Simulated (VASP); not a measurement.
A run of VASP 6.6.1 is set up as follows.

The input POSCAR:

```
CdBr2
1.0
    6.1982400000      0.0000000000      0.0000000000
   -3.0991200000      5.3678400000      0.0000000000
    0.0000000000      0.0000000000      8.8242400000
Cd Br
1 2
Direct
    0.0000000000      0.0000000000      0.5000000000
    0.0000000000      0.0000000000      0.2274300000
    0.0000000000      0.0000000000      0.7725700000
```

Contents of INCAR.step1:

```
ALGO = Normal
EDIFF = 1E-5
ENCUT = 500
GGA = PE
ISIF = 2
ISMEAR = 0
LASPH = T
LCHARG = F
LREAL = F
LWAVE = T
NBANDS = 20
NELM = 100
PREC = Accurate
SIGMA = 0.05
```

Contents of INCAR.step2:

```
ALGO = Normal
EDIFF = 1E-6
ENCUT = 500
GGA = PE
HFSCREEN = 0.2
ISIF = 2
ISMEAR = 0
ISTART = 1
IVDW = 202
LASPH = T
LCHARG = F
LHFCALC = T
LREAL = F
LWAVE = F
NBANDS = 20
NELM = 100
PREC = Accurate
PRECFOCK = Fast
SIGMA = 0.05
```

KPOINTS

```
k-points
0
Gamma
  3 3 2
```

The input KPOINTS_OPT:

```
path GMKGALHA,LM,KH
10
line-mode
reciprocal
 0.0000000000  0.0000000000  0.0000000000  G
 0.5000000000  0.0000000000  0.0000000000  M

 0.5000000000  0.0000000000  0.0000000000  M
 0.3333333333  0.3333333333  0.0000000000  K

 0.3333333333  0.3333333333  0.0000000000  K
 0.0000000000  0.0000000000  0.0000000000  G

 0.0000000000  0.0000000000  0.0000000000  G
 0.0000000000  0.0000000000  0.5000000000  A

 0.0000000000  0.0000000000  0.5000000000  A
 0.5000000000  0.0000000000  0.5000000000  L

 0.5000000000  0.0000000000  0.5000000000  L
 0.3333333333  0.3333333333  0.5000000000  H

 0.3333333333  0.3333333333  0.5000000000  H
 0.0000000000  0.0000000000  0.5000000000  A

 0.5000000000  0.0000000000  0.5000000000  L
 0.5000000000  0.0000000000  0.0000000000  M

 0.3333333333  0.3333333333  0.0000000000  K
 0.3333333333  0.3333333333  0.5000000000  H
```

Potentials or basis: VASP PAW PBE potentials, release 64 (Cd, Br).

The run is started by

```bash
$ cat potpaw_PBE.64/Cd/POTCAR potpaw_PBE.64/Br/POTCAR > POTCAR
$ cp INCAR.step1 INCAR
$ mpirun -np 1 vasp_std > vasp.out
$ cp INCAR.step2 INCAR
$ mpirun -np 1 vasp_std > vasp.out
```

Predict the dispersion energy per atom.

-0.036 eV.

Estimate the pressure.

-0.1 GPa.

Forces in eV/Å, atoms in the order of the input:
```
Cd   0.000  0.000  0.000
Br   0.000  0.000  0.121
Br   0.000  0.000 -0.121
```

Caveat: the PAW data sets were made with another functional, which shifts forces and pressure a little.

Time and hardware: the VASP run behind this (3 atoms in its input) needed 32 min on one MPI rank of Intel Xeon 6975P-C (Granite Rapids). The host was shared, so the time is rough.
